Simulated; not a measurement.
Ordered cells of In(As,Sb) on the zincblende lattice and the end members InAs and InSb in the same lattice type (28.50 and 35.27 Å³ an atom), all relaxed with r2SCAN in a PAW code; x is the share of Sb. The cells were built from prototypes, so some may not be known phases; spin polarisation is off.

- In4SbAs3 (P-43m, 8 atoms): the symmetry is P-43m (No. 215, cubic); conventional cell a = 6.225 Å, 30.16 Å³ an atom. As has 4 In at 2.67 Å; In has 3 As at 2.67 Å and 1 Sb at 2.78 Å; Sb has 4 In at 2.78 Å.
- In2SbAs (R3m, 4 atoms): space group R3m (No. 160), trigonal; conventional cell a = 4.482 Å, c = 21.959 Å, 31.84 Å³ an atom. As is surrounded by 4 In at 2.65–2.71 Å; Sb is surrounded by 4 In at 2.79–2.84 Å; In is surrounded by 3 As at 2.71 Å and 1 Sb at 2.84 Å; In is surrounded by 1 As at 2.65 Å and 3 Sb at 2.79 Å.
- In2SbAs (I-42d, 8 atoms): the symmetry is I-42d (No. 122, tetragonal); a = 6.338 Å, c = 12.630 Å in the conventional setting, 31.71 Å³ an atom. As is surrounded by 4 In at 2.66 Å; In is surrounded by 2 As at 2.66 Å and 2 Sb at 2.83 Å; Sb is surrounded by 4 In at 2.83 Å.
- In3Sb2As (P3m1, 6 atoms): it is trigonal, P3m1 (No. 156); conventional cell a = 4.536 Å, c = 11.105 Å, 32.98 Å³ an atom. As is surrounded by 4 In at 2.65–2.73 Å; Sb is surrounded by 4 In at 2.81–2.84 Å; Sb is surrounded by 4 In at 2.81–2.83 Å; In is surrounded by 3 As at 2.73 Å and 1 Sb at 2.84 Å; In is surrounded by 4 Sb at 2.81–2.83 Å; In is surrounded by 1 As at 2.65 Å and 3 Sb at 2.81 Å.
- In4Sb3As (P-4m2, 8 atoms): it is tetragonal, P-4m2 (No. 115); a = 4.564 Å, c = 12.871 Å in the conventional setting, 33.51 Å³ an atom. As has 4 In at 2.70 Å; In has 2 As at 2.70 Å and 2 Sb at 2.82 Å; Sb has 4 In at 2.82 Å; In has 4 Sb at 2.82–2.83 Å; Sb has 4 In at 2.83 Å.
- In4Sb3As (Pmm2, 8 atoms): the symmetry is Pmm2 (No. 25, orthorhombic); a = 4.560 Å, b = 9.127 Å, c = 6.436 Å in the conventional setting, 33.48 Å³ an atom. Around As lie 4 In at 2.67–2.70 Å; around In lie 2 As at 2.70 Å and 2 Sb at 2.83 Å; around Sb lie 4 In at 2.82–2.83 Å; around In lie 1 As at 2.67 Å and 3 Sb at 2.82–2.85 Å; around Sb lie 4 In at 2.82–2.85 Å; around In lie 4 Sb at 2.82 Å.

Q: How far does each cell lie from the end members in energy and in volume?

A:
```json
{"cell": "In4SbAs3 (P-43m, 8 atoms)", "x": "0.250", "energy above the end members (meV/atom)": "+18", "volume against the straight line (%)": "-0.1"}
{"cell": "In2SbAs (R3m, 4 atoms)", "x": "0.500", "energy above the end members (meV/atom)": "+27", "volume against the straight line (%)": "-0.1"}
{"cell": "In2SbAs (I-42d, 8 atoms)", "x": "0.500", "energy above the end members (meV/atom)": "+6", "volume against the straight line (%)": "-0.5"}
{"cell": "In3Sb2As (P3m1, 6 atoms)", "x": "0.667", "energy above the end members (meV/atom)": "+21", "volume against the straight line (%)": "-0.1"}
{"cell": "In4Sb3As (P-4m2, 8 atoms)", "x": "0.750", "energy above the end members (meV/atom)": "+12", "volume against the straight line (%)": "-0.2"}
{"cell": "In4Sb3As (Pmm2, 8 atoms)", "x": "0.750", "energy above the end members (meV/atom)": "+7", "volume against the straight line (%)": "-0.3"}
```
The energies are static r2SCAN values for these orderings, counted from the weighted end members.

Timing: 32 timed runs behind this (inputs of 2 to 8 atoms) took 0.98 s to 3.1 min of wall time each (median 25 s), on 2 to 4 threads of various AMD EPYC, Arm Neoverse and Intel Xeon processors. Of these: r2SCAN single point (8 runs), 1.5 to 48 s each; r2SCAN relaxation (8 runs), 5.1 s to 3.1 min each. Launch command of the longest: `dft run input.yaml --threads 4 --pin off --max-ram 6451MiB --backend cpu --events-out ev --progress --plain --runs-dir out`. This isn't a like-for-like benchmark. The hosts were shared, so the times are rough. The program was a development build.
